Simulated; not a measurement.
Level of theory: DFT PBE, scalar-relativistic, plane waves, PAW. All cells share a 420 eV cutoff and Γ-centred k meshes spaced at most about 0.3 Å⁻¹ (about 0.25 or finer for metals, 2π included). No spin polarisation.

Each guess is relaxed in cell and atoms at zero pressure, on a coarse mesh first where it starts far from rest and then on a converged one. The steps can't lower the symmetry of the start, but it can rise. Energies are static (0 K, no zero-point motion).

Two unrelaxed guesses for SnF5:

Guess 1.

```
Sn F
1.0
     5.30882    0.00000    0.00000
    -2.65441    4.59757    0.00000
     0.00000    0.00000    4.69718
Sn F
1 5
Direct
  0.00000 0.00000 0.50000
  0.00000 0.60751 0.00000
  0.60751 0.00000 0.00000
  0.39249 0.39249 0.00000
  0.66667 0.33333 0.50000
  0.33333 0.66667 0.50000
```

Guess 2.

```
Sn F
1.0
     4.57176    0.00000    0.00000
    -2.28588    3.95926    0.00000
     0.00000    0.00000    5.44565
Sn F
1 5
Direct
  0.00000 0.00000 0.65825
  0.33333 0.66667 0.61753
  0.66667 0.33333 0.61753
  0.33333 0.66667 0.41222
  0.66667 0.33333 0.41222
  0.00000 0.00000 0.07497
```

Question: Where do they end, and which end is lower?

Answer: Guess 1 ends lower, by 222 meV/atom. Guess 1: P-62m at 19.1 Å³/atom → P-62m at 10.9 Å³/atom; Guess 2: P6mm at 16.4 Å³/atom → P6/mmm at 10.5 Å³/atom. Counting F atoms around Sn (those within 1.25 times the shortest such distance or 1.15 times the sum of covalent radii; a plus sign parts nearer from farther groups), the end of guess 1 has Sn 6 and the end of guess 2 has Sn 2+12. End of guess 1. Conventional cell: a = 4.741 Å, c = 3.369 Å. Sn is surrounded by 6 F at 2.16 Å and 6 F at 2.74 Å; F on a site of symmetry m2m is surrounded by 2 Sn at 2.16 Å and 6 F at 2.33–2.40 Å; around F on a site of symmetry -6 lie 6 F at 2.40 Å, 3 Sn at 2.74 Å and 3 F at 2.74 Å. End of guess 2. Conventional cell: a = 4.174 Å, c = 4.187 Å. Sn has 2 F at 2.09 Å and 12 F at 2.61 Å; F on a site of symmetry 3m has 1 F at 2.03 Å, 1 F at 2.16 Å, 3 F at 2.41 Å, 3 Sn at 2.61 Å and 3 F at 2.64 Å; F on a site of symmetry 6/mmm is surrounded by 2 Sn at 2.09 Å and 12 F at 2.64 Å.

Ends held by symmetry can be saddle points. Neither end is the lowest form computed: that has space group P4/mmm (No. 123) and lies 0.37 eV/atom below the better end. Weakly bound directions are ill-defined at this level, which has no dispersion term (P-62m, P6/mmm), and this can change margins and order among such cells. In P-62m, P6/mmm an odd number of electrons in the primitive cell allows no gap without spin; a larger cell or a magnetic state could open one. A magnetic state wasn't ruled out in cells without spin, among them P-62m, P6/mmm. Some types were kept out of the candidates beforehand, so the set may lack a known form.
